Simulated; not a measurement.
## V started in the widest void in 4H-SiC, 97 atoms, charge +3

Level of theory: DFT, PBEsol, PAW, plane waves.

Command:

```sh
dft run in.yaml --threads 8 --pin off --max-ram 118750MiB --runs-dir r --events-out ev --progress --plain --backend cuda --devices 0, --max-vram 170GiB
```

The input less its lattice and atoms:

```yaml
crystal:
  symmetry: { detect: false }
kpoints:
  mp_grid: { grid: [1, 1, 1], shift: [0.25, 0.25, 0.25] }
hamiltonian:
  xc: pbesol
total_charge: 3
scf:
  occupations: { method: fermi_dirac, width: 0.01 }
relax:
  f_tol: 0.03
  max_steps: 80
  escape_saddle: false
  adjacent_minimum: "off"
output:
  forces: true
  eigenvalues: true
  populations: true
  charged_corrections: { epsilon: 9.7 }
```

Start:

```xyz
97
Lattice="9.2342 0.0000 0.0000 0.0000 10.6627 0.0000 0.0000 0.0000 10.0759" Properties=species:S:1:pos:R:3 pbc="T T T"
Si    0.0218    0.0331    5.0447
Si    3.0765   10.6585    5.0377
Si    1.5511    2.7014    5.0028
Si    0.0045    5.3434    5.0510
Si    6.1789    0.0082    5.0280
Si    4.6245    2.7109    5.0706
Si    3.0649    5.3198    5.0426
Si    1.5316    8.0068    5.0073
Si    7.7184    2.6512    5.0345
Si    6.1542    5.3436    5.0080
Si    4.5966    7.9449    5.0770
Si    7.6948    8.0063    5.0762
Si    0.0177    1.7524    2.5591
Si    3.0668    1.7610    2.5154
Si    1.5341    4.4591    2.5262
Si    9.2181    7.1016    2.5076
Si    6.1772    1.7838    2.5096
Si    4.5808    4.4405    2.5103
Si    3.0815    7.1095    2.5329
Si    1.5285    9.7974    2.5119
Si    7.7063    4.4717    2.5177
Si    6.1505    7.1216    2.4860
Si    4.5759    9.7844    2.5302
Si    7.6975    9.7836    2.5328
Si    1.5703    0.8901    7.5545
Si    0.0011    3.5263    7.5312
Si    4.5807    0.9068    7.5207
Si    3.0853    3.5263    7.5925
Si    1.5144    6.2431    7.5327
Si    9.2212    8.9014    7.5384
Si    7.6833    0.8855    7.5374
Si    6.1457    3.5566    7.5462
Si    4.6325    6.1962    7.5696
Si    3.0898    8.8697    7.5933
Si    7.7124    6.2470    7.5761
Si    6.1626    8.8730    7.5349
Si    0.0140   10.6577   10.0749
Si    3.0804   10.6594   10.0531
Si    1.5363    2.6978    0.0398
Si    9.2312    5.3187    0.0199
Si    6.1458   10.6609   10.0535
Si    4.6321    2.6676   10.0558
Si    3.0859    5.3372   10.0522
Si    1.5311    7.9703   10.0606
Si    7.6966    2.6670    0.0455
Si    6.1495    5.3436   10.0552
Si    4.6317    7.9857   10.0406
Si    7.7406    8.0061   10.0619
C     9.2145    0.0137    1.8976
C     3.1004   10.6573    1.8601
C     1.5030    2.6784    1.8640
C     0.0181    5.3459    1.8982
C     6.1070   10.6582    1.9036
C     4.5758    2.6698    1.9096
C     3.0948    5.3310    1.8629
C     1.5107    8.0086    1.9317
C     7.7151    2.6915    1.9019
C     6.1493    5.3009    1.8736
C     4.6232    7.9932    1.9177
C     7.6809    7.9882    1.8747
C     9.2060    0.0310    6.9164
C     3.0899    0.0159    6.9324
C     1.5413    2.6395    6.9325
C     0.0201    5.3311    6.8921
C     6.1597    0.0432    6.9207
C     4.6385    2.6995    6.9461
C     3.0880    5.3417    6.9183
C     1.5574    7.9845    6.9285
C     7.6758    2.6698    6.9371
C     6.1429    5.3304    6.9425
C     4.5979    7.9715    6.9173
C     7.6699    7.9988    6.9612
C     9.2218    1.7823    4.4118
C     3.0915    1.7786    4.4620
C     1.5080    4.4529    4.3690
C     9.2078    7.0924    4.4164
C     6.1446    1.7769    4.4006
C     4.5875    4.4671    4.4026
C     3.0753    7.1184    4.4308
C     1.5606    9.7761    4.4052
C     7.7116    4.4727    4.4282
C     6.1435    7.1061    4.3946
C     4.6481    9.7960    4.3912
C     7.6857    9.7514    4.4348
C     1.5271    0.9016    9.4234
C     9.1935    3.5307    9.4375
C     4.5842    0.8897    9.4446
C     3.0799    3.5212    9.4709
C     1.5246    6.2038    9.4711
C     0.0077    8.8794    9.4756
C     7.7196    0.8485    9.4306
C     6.1848    3.5696    9.4545
C     4.6280    6.2245    9.4353
C     3.1239    8.8688    9.4453
C     7.7081    6.2583    9.4541
C     6.1792    8.8754    9.4633
V     8.0475    6.4525    3.4177
```

Steps:

```tsv
step	energy less the first (eV)	largest force component (eV/Å)
start	0.000	22.350
1	-7.913	7.204
2	-9.437	0.922
3	-9.653	0.212
4	-9.658	0.082
5	-9.659	0.046
6	-9.659	0.020
```

End:

```
Si C V
1.0
     9.23420    0.00000    0.00000
     0.00000   10.66274    0.00000
     0.00000    0.00000   10.07595
Si C V
48 48 1
Direct
  0.00104 0.00147 0.50106
  0.33378 0.00068 0.50036
  0.16824 0.24766 0.50158
  0.00789 0.48965 0.50947
  0.66475 0.00224 0.50104
  0.49935 0.24936 0.50133
  0.33438 0.49993 0.50199
  0.17180 0.75335 0.50357
  0.83339 0.24750 0.50080
  0.66048 0.49674 0.50676
  0.49829 0.75181 0.50036
  0.82694 0.76141 0.50898
  0.00223 0.16433 0.25037
  0.33369 0.16823 0.25021
  0.16847 0.41488 0.25154
  0.01386 0.67434 0.21524
  0.66405 0.16452 0.25007
  0.49950 0.41612 0.25202
  0.33335 0.66572 0.24986
  0.16822 0.92071 0.24979
  0.83211 0.40053 0.24172
  0.65084 0.67420 0.24146
  0.49799 0.92013 0.24995
  0.83252 0.91910 0.25105
  0.16711 0.08363 0.75053
  0.00080 0.33119 0.75180
  0.49977 0.08433 0.75048
  0.33368 0.33327 0.75096
  0.16854 0.58364 0.75143
  0.00102 0.83519 0.75093
  0.83336 0.08315 0.74939
  0.66640 0.33274 0.75131
  0.49956 0.58383 0.75139
  0.33459 0.83543 0.74825
  0.83273 0.58329 0.75074
  0.66501 0.83555 0.75116
  0.00020 0.00074 0.99933
  0.33369 0.00202 0.99911
  0.16744 0.24988 0.00012
  0.99955 0.49960 0.99685
  0.66620 0.00095 0.99938
  0.49986 0.25048 0.00003
  0.33376 0.49936 0.00012
  0.17032 0.75246 0.99275
  0.83308 0.24780 0.99639
  0.66729 0.50028 0.99885
  0.49846 0.75135 0.99595
  0.83264 0.75022 0.99649
  0.99992 0.99866 0.18711
  0.33336 0.00279 0.18671
  0.16639 0.25020 0.18768
  0.99804 0.49920 0.18979
  0.66594 0.99915 0.18700
  0.50074 0.25121 0.18763
  0.33332 0.50018 0.18797
  0.17648 0.75611 0.18151
  0.83318 0.24142 0.18382
  0.66955 0.50181 0.19031
  0.49253 0.75452 0.18339
  0.83102 0.74940 0.18930
  0.00029 0.00047 0.68742
  0.33346 0.00101 0.68675
  0.16709 0.25004 0.68811
  0.00050 0.49964 0.69137
  0.66618 0.00081 0.68743
  0.50010 0.25059 0.68799
  0.33362 0.50035 0.68838
  0.16694 0.75030 0.68878
  0.83357 0.25081 0.68741
  0.66656 0.50020 0.69030
  0.50102 0.75001 0.68674
  0.83307 0.75090 0.69095
  0.00056 0.16723 0.43793
  0.33385 0.16621 0.43779
  0.16950 0.41500 0.43883
  0.00153 0.66763 0.44431
  0.66632 0.16786 0.43750
  0.49889 0.41596 0.43891
  0.33330 0.66623 0.43726
  0.16612 0.91679 0.43735
  0.83128 0.41677 0.43769
  0.66530 0.66493 0.43738
  0.50014 0.91692 0.43757
  0.83286 0.91997 0.43828
  0.16650 0.08372 0.93816
  0.00002 0.33295 0.93922
  0.50030 0.08430 0.93811
  0.33340 0.33365 0.93857
  0.16710 0.58371 0.93913
  0.00015 0.83365 0.93851
  0.83332 0.08228 0.93665
  0.66706 0.33368 0.93922
  0.50011 0.58378 0.93941
  0.33491 0.83586 0.93468
  0.83347 0.58365 0.93810
  0.66631 0.83389 0.93851
  0.85459 0.59376 0.34718
```

The run converged.

Time: 6.5 s of wall time on one NVIDIA GB200 with 8 processor threads, on a host shared with other runs; peak host memory 1.9 GiB.

Task: How much energy did the relaxation gain, and which atom moved most?

Result: 9.66 eV in 6 steps, from a start with small random displacements (neighbours that lie too close to an added atom are first pushed off); atom 16 (Si) moved 0.38 Å, the median atom 0.04 Å (drift of the whole cell removed).

The run had no spin, and a state with a moment may lie lower. The one k point has no symmetry partners, which can distort the end along one axis.
